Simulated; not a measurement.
Level of theory: DFT PBE, scalar-relativistic, plane waves, PAW. Cutoff 420 eV, Γ-centred meshes of about 0.25 Å⁻¹ or finer for metals and 0.3 Å⁻¹ for insulators (2π included), Gaussian smearing. No spin polarisation.

These are static total energies at zero pressure.

Compare these two cells of Si₃Sb₂Te, each relaxed at this level.

A.

```
CELL_PARAMETERS angstrom
8.70907 -2.20105 0.00000
8.70907 2.20105 0.00000
-3.97549 0.00000 9.79689
ATOMIC_POSITIONS crystal
Si 0.63335 0.63335 0.39740
Si 0.73803 0.73803 0.30714
Si 0.06594 0.06594 0.08824
Si 0.93406 0.93406 0.91176
Si 0.36666 0.36666 0.60260
Si 0.26197 0.26197 0.69286
Sb 0.64326 0.64326 0.04916
Sb 0.35674 0.35674 0.95084
Sb 0.04117 0.04117 0.31873
Sb 0.95883 0.95883 0.68127
Te 0.32199 0.32199 0.33806
Te 0.67801 0.67801 0.66194
```

B.

```
CELL_PARAMETERS angstrom
6.35835 -2.80951 0.00000
6.35835 2.80951 0.00000
-1.06225 0.00000 3.97449
ATOMIC_POSITIONS crystal
Si 0.41239 0.41239 0.81959
Si 0.06940 0.06940 0.48005
Si 0.74120 0.74120 0.14997
Sb 0.92403 0.92403 0.88891
Sb 0.59393 0.59393 0.55498
Te 0.25943 0.25943 0.23150
```

Question: Which form is favoured at zero pressure, and by what margin per atom?

Answer: A is lower, by 65 meV/atom. A has space group C2/m (No. 12), 31.3 Å³/atom and no gap on its mesh; B has space group Cm (No. 8), 23.7 Å³/atom and no gap. Counting all near atoms (for each partner element, those within 1.25 times its shortest distance or 1.15 times the sum of covalent radii, where it is the nearest in units of that sum or under 1.3; a plus sign parts groups by distance over the sum of covalent radii; a slash parts the counts of unlike sites), A has Si 4, Sb 3, Te 3 and B has Si 5+1, Sb 5/5+1, Te 5. A holds Si–Si pairs (shortest 2.35 Å); in B the shortest Si–Si distance is 3.91 Å. Even the lower one lies +0.19 eV/atom against the reference forms of the elements (uncorrected), so neither is stable at this level. In A, around Si on its first site lie 1 Si at 2.35 Å, 1 Te at 2.61 Å and 2 Sb at 2.67 Å; around Sb on its first site lie 3 Si at 2.60–2.69 Å; Te has 3 Si at 2.59–2.61 Å; 3 more sites not described. In B, Si on its first site is surrounded by 1 Te at 2.68 Å, 3 Sb at 2.80–2.82 Å, 1 Te at 2.89 Å and 1 Sb at 3.30 Å; Sb on its first site has 5 Si at 2.65–2.82 Å and 1 Si at 3.32 Å; around Te lie 5 Si at 2.68–2.89 Å; 3 more sites not described. Both come from trial cells of a structure search, whose lowest cell (P3m1, 28.4 Å³/atom) lies 53 meV/atom below the lower of the two.

Weakly bound directions are ill-defined at this level, which has no dispersion term (C2/m), and this can change margins and order among such cells. Spin–orbit coupling, which can matter for Sb and Te, is left out. Cells relaxed within their symmetry can be saddle points. Some candidate types were left out of the draw beforehand, so a known form may be missing.

Time and hardware: 3 of the runs behind this (PBE cell relaxation; inputs of 6 to 12 atoms) took 4.2 to 12 min of wall time each, on one thread of Intel Xeon Platinum 8375C (Ice Lake). Launch command: `dft run input.yaml --threads 1 --pin off --max-ram 2560MiB --backend cpu --events-out ev --progress --plain --runs-dir out`. The hosts were shared with other jobs. The program was a development build.
